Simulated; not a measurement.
Recipe of this trial structure of B₂S₂O: random cell by space group and Wyckoff sites (P6/mmm, No. 191). Lengths were set from tabulated atomic sizes, so they are only a guess.

```cif
data_structure
_symmetry_space_group_name_H-M 'P6/mmm'
_symmetry_Int_Tables_number 191
_cell_length_a 3.8987
_cell_length_b 3.8987
_cell_length_c 5.6836
_cell_angle_alpha 90.000
_cell_angle_beta 90.000
_cell_angle_gamma 120.000
_cell_volume 74.82
loop_
_atom_site_label
_atom_site_type_symbol
_atom_site_symmetry_multiplicity
_atom_site_Wyckoff_symbol
_atom_site_fract_x
_atom_site_fract_y
_atom_site_fract_z
_atom_site_occupancy
B1 B 2 c 0.33333 0.66667 0.00000 1
S1 S 2 e 0.00000 0.00000 0.22109 1
O1 O 1 b 0.00000 0.00000 0.50000 1
```

Method: DFT PBE, scalar-relativistic, plane waves, PAW. Cutoff 420 eV, Gaussian smearing, Γ-centred meshes. Cell and atoms relax first on a coarse mesh and then on a finer one. In between, the cell is made exact in the group found at 0.06 Å. In metals the finer mesh still leaves noise of several meV/atom or more. The steps can't lower the symmetry of their start. No spin polarisation in the relaxation; trial moments died out in a coarse test.

A guess keeps its type if space group and coordination stay and the shape of the cell changes little (axis ratios within about 15 %, angles within 6°); the volume may change.

Problem. Does this structure survive the relaxation?

Solution. It doesn't keep its type. The symmetry stays P6/mmm (No. 191). The volume per atom shrinks by 20.4 %, from 15.0 to 11.9 Å³. The shortest distance goes from 1.59 Å (S–O) to 1.68 Å (S–O). The ratio c/a of the conventional cell changes by a factor of 1.72. Counting neighbours within 15 % of an atom's shortest distance, the start has B 9, O 2, S 1 and the end B 3, O 2, S 1. In detail, at the end B has 3 B at 1.74 Å; S has 1 O at 1.68 Å; O is surrounded by 2 S at 1.68 Å.

```cif
data_structure
_symmetry_space_group_name_H-M 'P6/mmm'
_symmetry_Int_Tables_number 191
_cell_length_a 3.0186
_cell_length_b 3.0186
_cell_length_c 7.5500
_cell_angle_alpha 90.000
_cell_angle_beta 90.000
_cell_angle_gamma 120.000
_cell_volume 59.58
loop_
_atom_site_label
_atom_site_type_symbol
_atom_site_symmetry_multiplicity
_atom_site_Wyckoff_symbol
_atom_site_fract_x
_atom_site_fract_y
_atom_site_fract_z
_atom_site_occupancy
B1 B 2 c 0.33333 0.66667 0.00000 1
S1 S 2 e 0.00000 0.00000 0.27784 1
O1 O 1 b 0.00000 0.00000 0.50000 1
```

The last run used a 12×12×6 mesh (in the run's order of axes) for its 5-atom cell and Gaussian smearing of 0.10 eV. Weakly bound directions are ill-defined at this level, which has no dispersion term. A structure relaxed within its symmetry needn't be a true minimum. Another cell of B2S2O relaxed alike, in Cmmm, lies 1.08 eV/atom lower, so this cell isn't the stable form at this level.

Wall time of the runs with 5 atoms in the input, where recorded: PBE single point (3 runs), 4 to 13 s each; PBE cell relaxation (3 runs), 47 s to 14 min each. They ran on one thread of Arm Neoverse N1. Launch command: `dft run input.yaml --threads 1 --pin off --max-ram 2560MiB --backend cpu --events-out ev --progress --plain --runs-dir out`. Each time covers all that its run computed. The hosts were shared, and the program was a development build.
